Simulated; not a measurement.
## Notes on SrCaHg

```
Hg Sr Ca
1.0
     8.34926   -0.00505    0.00071
    -0.00308    5.07216   -0.02598
     0.00082   -0.04876    9.50091
Hg Sr Ca
4 4 4
Direct
  0.26162 0.27275 0.38902
  0.22942 0.76224 0.87292
  0.78123 0.23078 0.10327
  0.73799 0.75186 0.59400
  0.03107 0.22686 0.67814
  0.46352 0.74726 0.17158
  0.54553 0.29527 0.81881
  0.95995 0.74551 0.32679
  0.15238 0.25213 0.04761
  0.33689 0.74038 0.56792
  0.64346 0.24421 0.41810
  0.83876 0.75906 0.91285
```

Single point with r2SCAN, no spin polarisation. Cutoff 500 eV, PAW datasets, 2×4×2 (shifted by 0.5, 0.5, 0 steps) k mesh, fermi-dirac filling (width 0.1 eV).

(1) What does the stress say?

(2) Describe some of the short contacts.

(3) Where is the largest force?

(4) Is there a gap?

Origin: a known structure type with other elements, at an estimated volume, so it need not be a known compound. Caveats: many states at the Fermi level without spin polarisation, so a magnetic state may lie lower; the k mesh is coarse if the cell is a metal.

## Answers

(1) The pressure is 1.5 GPa (compression positive), so with the atoms held at these fractions the cell would first expand. The principal stresses 0.8, 1.4, 2.2 GPa differ, so its shape would change too.

(2) Hg–Ca at 2.97 Å: least valence density 0.16 e/Å³ and ELF 0.10 there. Hg–Sr at 3.14 Å: least valence density 0.15 e/Å³ and ELF 0.11 there. Sr–Ca at 3.50 Å: least valence density 0.05 e/Å³ and ELF 0.05 there. These are pseudo-fields; inside the PAW spheres they differ from the all-electron ones.

(3) The largest is on Ca10 (and as large on other atoms): 0.66 eV/Å, components (0.50, 0.42, 0.01). It makes 133° with the line to a nearest neighbour, Hg1 at 2.97 Å.

(4) It is a metal on this mesh, though the bands barely overlap, with about 14 states/eV a cell as the mean within 0.25 eV of the Fermi level.

Timing: the run behind this (12 atoms in its input) took 54 s (wall time) on one thread (processor not recorded). The program was a development build.
